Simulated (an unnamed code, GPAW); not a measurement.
## A script for CdI$_{2}$ (GLLB-SC)

These are simulated results from GPAW 26.7.0, not measurements. The cell was built from a prototype and was relaxed with r2SCAN+rVV10 in plane waves (unnamed code). Not every such cell is a known phase. All runs are without spin polarisation.

It is trigonal, R3m (No. 160); a = 4.127 Å, c = 21.726 Å in the conventional setting, 35.61 Å³ an atom. Around Cd lie 6 I at 3.04 Å; around I lie 3 Cd at 3.04 Å.

GLLB-SC is a model potential. Its fundamental gap is the Kohn-Sham gap plus a derivative discontinuity, which the script evaluates at the band edges among the listed k points. Its total energy isn't variational and serves nothing here.

The script, run.py:

```python
import json
from ase import Atoms
from gpaw import GPAW, PW, FermiDirac

atoms = Atoms(['Cd', 'I', 'I'],
              cell=[[2.063492, 1.191357, 7.241939], [-2.063492, 1.191357, 7.241939], [0.0, -2.382715, 7.241939]],
              scaled_positions=[[4e-05, 4e-05, 4e-05], [0.4201, 0.4201, 0.4201], [0.246527, 0.246527, 0.246527]],
              pbc=True)
calc = GPAW(mode=PW(400), xc='GLLBSC', kpts={'size': (6, 6, 6), 'gamma': True},
            occupations=FermiDirac(0.02), maxiter=100, legacy_gpaw=True, txt='gpaw.txt')
atoms.calc = calc
res = {'energy': atoms.get_potential_energy(force_consistent=True)}
res['electrons'] = calc.get_number_of_electrons()
res['k'] = calc.get_ibz_k_points().tolist()
res['levels'] = [calc.get_eigenvalues(kpt=i).tolist() for i in range(len(res['k']))]
points = [[0.0, 0.0, 0.0], [-0.5, -0.5, -0.5], [-0.5, -0.184709, -0.815291], [-0.184709, 0.184709, -0.5], [0.0, 0.0, -0.5], [0.0, 0.342354, -0.342354], [-0.342354, 0.0, -0.657646], [-0.5, 0.0, -0.5], [-0.151042, -0.151042, 0.380208]]
bands = calc.fixed_density(kpts=points, symmetry='off', nbands=round(res['electrons']) // 2 + 6, convergence={'bands': -2}, txt='bands.txt')
res['points'] = [bands.get_eigenvalues(kpt=i).tolist() for i in range(len(points))]
homo, lumo = bands.get_homo_lumo()
potential = calc.hamiltonian.xc.response.calculate_discontinuity_potential(homo, lumo)
res['discontinuity'] = bands.hamiltonian.xc.response.calculate_discontinuity(potential)
json.dump(res, open('results.json', 'w'))
print('free energy (eV):', round(res['energy'], 5))
```

Command: `python run.py`.

The log gpaw.txt, trimmed of paths, versions and times, then the last line on the terminal. An iter line gives the energy in eV and the logarithms of the changes of orbitals (plane waves alone) and density (c: converged):

```
___ ___ ___ _ _ _
 |   |   |_  | | | |

 | | | | | . | | | |

 |__ |  _|___|_____|  26.7.0
 |___|_|

Input parameters:
  kpts: {gamma: True,
         size: (6, 6, 6)}
  maxiter: 100
  mode: {ecut: 400.0,
         name: pw}
  occupations: {fixmagmom: False,
                name: fermi-dirac,
                width: 0.02}
  xc: GLLBSC

System changes: positions, numbers, cell, pbc, initial_charges, initial_magmoms

Initialize ...

species:
  Cd:
    name:    Cadmium
    Z:       48.0
    valence: 12
    core:    36
    charge:  0.0  # [|e|]
    compensation charges:
      type: gauss
      rc: 0.38  # [Å]
      lmax: 2
    cutoffs:
      filter: 2.12  # [Å]
      core: 2.62  # [Å]
    projectors
    | kind |    occ | energy [eV] | rcut [Å] |

    |------|--------|-------------|----------|

    |   5s |  2.000 |      -8.047 |    1.191 |

    |   5p |  0.000 |      -3.235 |    1.228 |

    |   4d | 10.000 |     -14.478 |    1.164 |

    |    s |        |      19.165 |    1.191 |

    |    p |        |      23.976 |    1.228 |

    |    d |        |      12.733 |    1.164 |

    Using partial waves for Cd as LCAO basis

  I:
    name:    Iodine
    Z:       53.0
    valence: 7
    core:    46
    charge:  0.0  # [|e|]
    compensation charges:
      type: gauss
      rc: 0.37  # [Å]
      lmax: 2
    cutoffs:
      filter: 2.06  # [Å]
      core: 2.96  # [Å]
    projectors
    | kind |    occ | energy [eV] | rcut [Å] |

    |------|--------|-------------|----------|

    |   5s |  2.000 |     -20.049 |    1.164 |

    |   5p |  5.000 |     -10.166 |    1.164 |

    |    s |        |       7.162 |    1.164 |

    |    p |        |      17.045 |    1.164 |

    |    d |        |       0.000 |    1.164 |

    Using partial waves for I as LCAO basis

Reference energy: -539021.697003  # eV

Spin-paired calculation

Convergence criteria:
 Maximum [total energy] change in last 3 cyles: 0.0005 eV / valence electron
 Maximum integral of absolute [dens]ity change: 0.0001 electrons / valence electron
 Maximum integral of absolute [eigenst]ate change: 4e-08 eV^2 / valence electron
 Maximum number of scf [iter]ations: 100
 (Square brackets indicate name in SCF output, whereas a 'c' in
 the SCF output indicates the quantity has converged.)

Symmetries present (total): 2

  ( 1  0  0)  ( 0  1  0)
  ( 0  1  0)  ( 1  0  0)
  ( 0  0  1)  ( 0  0  1)

216 k-points: 6 x 6 x 6 Monkhorst-Pack grid + [1/12,1/12,1/12]
68 k-points in the irreducible part of the Brillouin zone
       k-points in crystal coordinates                weights
   0:     0.00000000    0.00000000    0.00000000          1/216
   1:     0.00000000    0.00000000    0.16666667          2/216
   2:     0.00000000    0.00000000    0.33333333          2/216
   3:     0.00000000    0.00000000    0.50000000          1/216
   4:     0.16666667   -0.16666667    0.00000000          2/216
   5:     0.16666667   -0.16666667    0.16666667          4/216
   6:     0.16666667   -0.16666667    0.33333333          4/216
   7:     0.16666667   -0.16666667    0.50000000          2/216
   8:     0.16666667    0.00000000   -0.33333333          4/216
   9:     0.16666667    0.00000000   -0.16666667          4/216
          ...
  67:     0.50000000    0.50000000    0.50000000          1/216

Wave functions: Plane wave expansion
  Cutoff energy: 400.000 eV
  Number of coefficients (min, max): 1930, 1961
  Pulay-stress correction: 0.000000 eV/Ang^3 (de/decut=0.000000)
  Using FFTW library
  ScaLapack parameters: grid=1x1, blocksize=None
  Wavefunction extrapolation:
    Improved wavefunction reuse through dual PAW basis

Occupation numbers: Fermi-Dirac:
  width: 0.0200  # eV

Eigensolver
   Davidson(niter=2)

Densities:
  Coarse grid: 36*36*36 grid
  Fine grid: 72*72*72 grid
  Total Charge: 0.000000

Density mixing:
  Method: separate
  Backend: msr1
  Linear mixing parameter: 0.05
  old densities: 10
  Width of damping distribution: 1.1
  Damping of long wavelength oscillations: 20

Hamiltonian:
  XC and Coulomb potentials evaluated on a 72*72*72 grid
  Using the GLLBSC Exchange-Correlation functional
  External potential:
    NoExternalPotential

XC parameters: GLLBSC functional being used consists of
  -----------------------------------------------------------------------
  | Weight | Module     | Description                                   |

  -----------------------------------------------------------------------
  |  1.000 | SCREENING  | GGA_X_PBE_SOL with 2 nearest neighbor stencil |

  |  1.000 | RESPONSE   | eps=0.0500 eV                                 |

  |  1.000 | XC         | GGA_C_PBE_SOL with 2 nearest neighbor stencil |

  -----------------------------------------------------------------------

Total number of cores used: 1

Number of atoms: 3
Number of atomic orbitals: 17
Number of bands in calculation: 17
Number of valence electrons: 26
Bands to converge: occupied

... initialized

Initializing position-dependent things.

Density initialized from atomic densities
Creating initial wave functions:
  17 bands from LCAO basis set
Positions:
   0 Cd    -0.000000   -0.000000    0.000869    ( 0.0000,  0.0000,  0.0000)
   1 I      0.000000   -0.000000    9.127016    ( 0.0000,  0.0000,  0.0000)
   2 I     -0.000000   -0.000000    5.356000    ( 0.0000,  0.0000,  0.0000)

Unit cell:
           periodic     x           y           z      points  spacing
  1. axis:    yes    2.063492    1.191357    7.241939    36     0.0980
  2. axis:    yes   -2.063492    1.191357    7.241939    36     0.0980
  3. axis:    yes    0.000000   -2.382715    7.241939    36     0.0980

  Lengths:   7.623845   7.623845   7.623845
  Angles:   31.407428  31.407428  31.407435

Effective grid spacing dv^(1/3) = 0.1318

iter:   1    -6.749982
iter:   2    -6.834003   -0.85  -1.24
iter:   3    -6.551262   -2.03  -1.13
iter:   4    -6.203365   -2.03  -1.29
iter:   5    -6.155476   -2.52  -1.63
iter:   6    -6.136637   -2.88  -1.77
iter:   7    -6.116291   -3.51  -1.70
iter:   8    -6.114152   -4.11  -1.67
iter:   9    -6.118972c  -3.46  -1.73
iter:  10    -6.129972   -3.56  -1.97
iter:  11    -6.131477c  -3.94  -2.35
iter:  12    -6.134705c  -4.49  -2.79
iter:  13    -6.131395c  -5.42  -3.74
iter:  14    -6.131342c  -6.08  -3.95
iter:  15    -6.130904c  -6.64  -4.32c
iter:  16    -6.130971c  -7.24  -4.60c
iter:  17    -6.130901c  -7.97c -4.97c

Converged after 17 iterations.

Energy contributions relative to reference atoms: (reference = -539021.697003)

Kinetic:       +112.085479
Potential:     -105.436599
External:        +0.000000
XC:             -14.231108
Entropy (-ST):   -0.000000
Local:           +1.451326
SIC:             +0.000000
--------------------------
Free energy:     -6.130901
Extrapolated:    -6.130901

GLLBSC response reference energy: 1.93365 eV (from HOMO)

Showing only first 2 kpts
 Kpt  Band  Eigenvalues  Occupancy
  0    11      1.79005    2.00000
  0    12      1.79007    2.00000
  0    13      3.94553    0.00000
  0    14      7.46205    0.00000

  1    11      1.64535    2.00000
  1    12      1.70404    2.00000
  1    13      4.69759    0.00000
  1    14      7.46554    0.00000

Fermi level: 2.73528

Gap: 1.877 eV
Transition (v -> c):
  (s=0, k=67, n=12, [0.50, 0.50, 0.50]) -> (s=0, k=3, n=13, [0.00, 0.00, 0.50])
Direct/indirect transitions are different
Direct gap: 2.155 eV
Transition at: (s=0, k=0, n=12, [0.00, 0.00, 0.00])

free energy (eV): -6.1309
```

The gap in the log is over the mesh alone; results.json adds the listed points. GLLB-SC gives a gap of 2.69 eV (1.860 eV Kohn-Sham over the listed points plus 0.834 eV discontinuity). On the same cell, plane-wave PBE (unnamed code, 8×8×8 k points and the special points) gives a gap of 1.71 eV and r2SCAN a gap of 2.10 eV; on shared hosts these took about 22 and 60 core-seconds on the 3-atom cell. Spin-orbit coupling, left out in all these runs, can cut or reorder the gap by tenths of an eV, up to about 1 eV with Pb or Bi.

Spin-orbit coupling is left out, which matters wherever the heavy atoms make up the band edges.
